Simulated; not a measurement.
5 guesses for Ge5F and where they end

These are results of DFT PBE, scalar-relativistic, plane waves, PAW, not measurements. All cells share a 420 eV cutoff and Γ-centred k meshes spaced at most about 0.3 Å⁻¹ (about 0.25 or finer for metals, 2π included). No spin polarisation in the final relaxations.

Each guess was relaxed in cell and atoms at zero pressure, within the symmetry of its start. Temperature and zero-point effects are left out. Coordination counts Ge atoms around F (those within 1.25 times the shortest such distance or 1.15 times the sum of covalent radii; a plus sign parts nearer from farther groups; the shortest distance is added where it is long for a bond).

```csv
guess,made from,start group,V start (Å³/atom),end group,V end (Å³/atom),coordination at the end,gap on mesh (eV),E over the lowest end (meV/atom)
1,random cell,I4/mmm,18.6,?,?,?,?,?
2,ZrCu5 type,F-43m,17.7,F-43m,19.0,F 16 from 3.2 Å,0,195
3,MgPt5 type,P-62m,17.5,P-62m,17.8,F 12 from 2.9 Å,0,40
4,GdNi5 type,P6/mmm,18.6,P6/mmm,19.8,F 6+12 from 3.0 Å,0,149
5,random cell,P6/mmm,22.3,P6/mmm,17.3,F 14 from 2.8 Å,0,0
```

Guess 1 as it starts:

```cif
data_structure
_symmetry_space_group_name_H-M 'I4/mmm'
_symmetry_Int_Tables_number 139
_cell_length_a 5.9406
_cell_length_b 5.9406
_cell_length_c 6.3264
_cell_angle_alpha 90.000
_cell_angle_beta 90.000
_cell_angle_gamma 90.000
_cell_volume 223.26
loop_
_atom_site_label
_atom_site_type_symbol
_atom_site_symmetry_multiplicity
_atom_site_Wyckoff_symbol
_atom_site_fract_x
_atom_site_fract_y
_atom_site_fract_z
_atom_site_occupancy
Ge1 Ge 8 f 0.25000 0.25000 0.25000 1
Ge2 Ge 2 a 0.00000 0.00000 0.00000 1
F1 F 2 b 0.00000 0.00000 0.50000 1
```

Problem. Predict the end of this guess and its energy over the lowest end.

Solution. It ends in space group I4/mmm (No. 139), with a = 5.574 Å, c = 7.894 Å, 20.4 Å³/atom and no gap. It lies 156 meV/atom over the lowest end, within the noise of guess 4 and below guess 2. Counting Ge atoms around F, this end has F 8 from 2.8 Å and the lowest (guess 5) has F 14 from 2.8 Å. The lowest (guess 5) holds Ge–Ge nets (shortest 2.62 Å); in this end the shortest Ge–Ge distance is 2.79 Å, near bonding range too.

```
Ge F
1.0
    -2.78709    2.78709    3.94695
     2.78709   -2.78709    3.94695
     2.78709    2.78709   -3.94695
Ge F
5 1
Direct
  0.50000 0.50000 0.50000
  0.00000 0.00000 0.50000
  0.50000 0.00000 0.00000
  0.00000 0.50000 0.00000
  0.00000 0.00000 0.00000
  0.50000 0.50000 0.00000
```

The zero of energy is the elements' standard structures at the same level (F₂ as a molecule); no fitted shifts are applied.

Problem. Is the lowest end bound against the elements?

Solution. Yes: its formation energy is −0.11 eV/atom. A negative formation energy is needed for stability but isn't enough: competing phases decide.

For metals, differences of a few meV/atom aren't resolved. A magnetic state wasn't ruled out in cells without spin, among them F-43m. Cells relaxed within their symmetry can be saddle points. A lower structure may well exist outside this small set. Some structure types and database cells were kept out of the candidates from the start, so a known form may be missing.

Timing: 5 of the runs behind this (PBE cell relaxation; inputs of 6 atoms) took 31 s to 5.9 min of wall time each (median 2.1 min), on one thread of Intel Xeon Platinum 8488C (Sapphire Rapids). Launch command: `dft run input.yaml --threads 1 --pin off --max-ram 2560MiB --backend cpu --events-out ev --progress --plain --runs-dir out`. The hosts were shared, and the program was a development build.
